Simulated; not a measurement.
input.yaml

```yaml
crystal:
  lattice:
    - [4.3825920237, 0.0, 0.0]
    - [-2.1912960119, 3.795436027, 0.0]
    - [0.0, 0.0, 2.7678995197]
  atoms:
    - { symbol: Os, position: [1.0, 1.0, 0.0] }
    - { symbol: Os, position: [0.3333333333, 0.6666666667, 0.5] }
    - { symbol: Os, position: [0.6666666667, 0.3333333333, 0.5] }
hamiltonian:
  xc: blyp
  pseudopotentials:
    kind: paw
    paw:
      Os: "pseudopotentials/Os.paw"
basis:
  ecutwfc: 420
  fft_grid_basis: typed
kpoints:
  mp_grid: { grid: [11, 11, 15], shift: [0, 0, 0] }
magnetization:
  spin_polarized: false
scf:
  occupations: { method: fermi_dirac, width: 0.1 }
output:
  write_density: true
  write_potential: true
  elf: true
  volumetric_format: npy
```

and its output:

```
Engine: dft, aarch64-unknown-linux-gnu
Pseudopotentials: kind: paw
Pseudopotential: Os, paw, valence charge 16, recommended cutoff 420 eV (normal) 
Functional definition: BLYP
  parameter beta = 0.0042
  parameter a = 0.04918
  parameter b = 0.132
  parameter c = 0.2533
  parameter d = 0.349
  exchange = b88_x(beta = beta)
  correlation = lyp_c(a = a, b = b, c = c, d = d)
Crystal: 3 atoms, lattice volume = 46.041 Å³
Basis set: ecut = 420 eV, 915 PW (Γ), exchange–correlation on 60×60×40 points (8 copies of the dense FFT grid, shifted against one another)
Bands: 29, of which v1, the nominal top of the filled ones, is band 24 counted from 1 (23 counted from 0)
Symmetry: 24 space group operations
Space group: P6/mmm (ITA 191), of the structure as read, at distance tolerance 3.6e-5 Å
k-points: 128 of 1815
Non-local potential: Os, projectors of the file, l = 0: 3, l = 1: 2, l = 2: 2, l = 3: 1
PAW form: soft (Blöchl's): semilocal exchange-correlation on the pseudo side does not see the compensation charge
PAW frozen core: Os, regenerated for the run's functional, and the local potential with it (the file was generated under x = pbe(κ = 0.804, μ = 0.2195149727645171), c = pbe(β = 0.06672455060314922))
PAW one-centre angular grid: Os, 590 points (default); XC on 64 Gauss nodes
Initial density: superposition of atomic densities (neutral atoms: chi_scale 0, normalization atom), corrected by the library's trained network
Initial wavefunctions: pseudopotential atomic-orbital guess
Functional: x = b88, c = lyp
SCF iter   1: F=—  HF=-34227.401550 eV  |F-HF|=—  |Δ(HF+E_count)|=         —  Δρ=1.38e-2  dr2=6.04e-2  ethr=1.77e-3  ⟨swp⟩=4.8  Hψ=12616  notcnv=0
SCF iter   2: F=—  HF=-34227.397641 eV  |F-HF|=—  |Δ(HF+E_count)|=   3.91e-3  Δρ=7.91e-3  dr2=2.01e-2  ethr=1.26e-4  ⟨swp⟩=1.0  Hψ=4737  notcnv=0
SCF iter   3: F=—  HF=-34227.396190 eV  |F-HF|=—  |Δ(HF+E_count)|=   1.45e-3  Δρ=5.42e-4  dr2=8.44e-5  ethr=4.19e-5  ⟨swp⟩=2.0  Hψ=5253  notcnv=0
SCF iter   4: F=—  HF=-34227.396252 eV  |F-HF|=—  |Δ(HF+E_count)|=   6.22e-5  Δρ=1.27e-4  dr2=7.45e-6  ethr=1.76e-7  ⟨swp⟩=2.0  Hψ=5407  notcnv=0
SCF iter   5: F=—  HF=-34227.396251 eV  |F-HF|=—  |Δ(HF+E_count)|=   1.37e-6  Δρ=2.76e-5  dr2=1.09e-7  ethr=1.55e-8  ⟨swp⟩=2.2  Hψ=5619  notcnv=0
SCF iter   6: F=-34227.396251 eV  HF=-34227.396251 eV  |F-HF|=2.23e-9  |Δ(HF+E_count)|=   3.11e-7  Δρ=4.70e-6  dr2=5.51e-9  ethr=2.08e-10  ⟨swp⟩=2.9  Hψ=8845  notcnv=0
SCF 1 converged in 6 iterations: F = -34227.396251 eV  dr2 = 5.51e-9
SCF converged after 6 iterations
Free energy (F): -34227.396251 eV
Harris-Foulkes:  -34227.396251 eV  (|F-HF|=2.23e-9)
Internal energy: -34227.298462 eV  (E = F + TS)
E sigma→0 (E₀):  -34227.347356 eV
Entropy (-TS):   -0.097790 eV (-32.597 meV/atom)
Fermi energy:    23.948269 eV
--- Per-component energies (eV) ---
  E_band       = -285.503701
  E_kinetic    = 1684.158074
  E_local      = -2662.140605  (includes V_loc(G=0)·N_el)
  E_nonlocal   = -8.458497
  E_hartree    = 1079.673885
  E_xc         = -785.986752
  E_vxc        = -833.031999  (∫ρ·V_xc dr)
  E_paw        = -27122.217901  (= ΣΔE_a)
  E_vpaw       = -625.381330  (= ΣTr[D̂ρ^β])
  E_aug_tail   = -0.000190  (compensation charges beyond the density's cutoff)
  E_ewald      = -6412.792166
  E_core_change = 0.465691  (= ΣΔE_core)
  E_smearing   = -0.097790  (= −TS)
  E_closure    = 0.000000  (closes the sum)
  Σ components = -34227.396251   (vs F -34227.396251, Δ=0.00e0)
--- Band table (eV; the first three rows and the last of 128) ---
  k-point 0: bands = ["-62.6469", "-62.5648", "-62.5164", "-22.3938", "-22.3938", "-22.0907", "-22.0907", "-21.8650", "-21.6505", "-21.6470", "-21.5768", "-21.5768", "13.8176", "17.5577", "19.9316", "20.1893", "20.1893", "20.2347", "20.2347", "20.9175", "21.7322", "21.7322", "22.4488", "22.4488", "22.5199", "22.5199", "26.0547", "26.0547", "30.4469"]
  k-point 1: bands = ["-62.6454", "-62.5642", "-62.5153", "-22.3916", "-22.3916", "-22.0853", "-22.0853", "-21.8832", "-21.6727", "-21.6659", "-21.5787", "-21.5787", "13.9426", "17.6929", "20.0343", "20.0343", "20.1181", "20.1181", "20.1269", "21.0491", "21.6063", "21.6063", "22.5390", "22.5390", "22.7064", "22.7064", "25.9796", "25.9796", "30.3562"]
  k-point 2: bands = ["-62.6411", "-62.5625", "-62.5124", "-22.3853", "-22.3853", "-22.0698", "-22.0698", "-21.9343", "-21.7353", "-21.7188", "-21.5845", "-21.5845", "14.3053", "18.0737", "19.6249", "19.6249", "19.8162", "19.8162", "20.7036", "21.4463", "21.4940", "21.4940", "22.5540", "22.5540", "23.1688", "23.1688", "25.8085", "25.8085", "30.0920"]
  k-point 127: bands = ["-62.5579", "-62.5530", "-62.5457", "-22.5244", "-22.2516", "-22.2108", "-22.0870", "-22.0117", "-21.9530", "-21.8844", "-21.8617", "-21.5561", "17.1104", "18.2937", "18.6633", "19.1381", "19.4265", "19.7628", "20.2177", "20.9963", "21.6601", "21.7043", "23.3380", "25.0123", "25.3485", "26.0916", "26.3733", "26.6750", "28.6117"]
```

The run behind this (3 atoms in its input) needed 7.7 s on 2 threads (processor not recorded). The program was a development build.
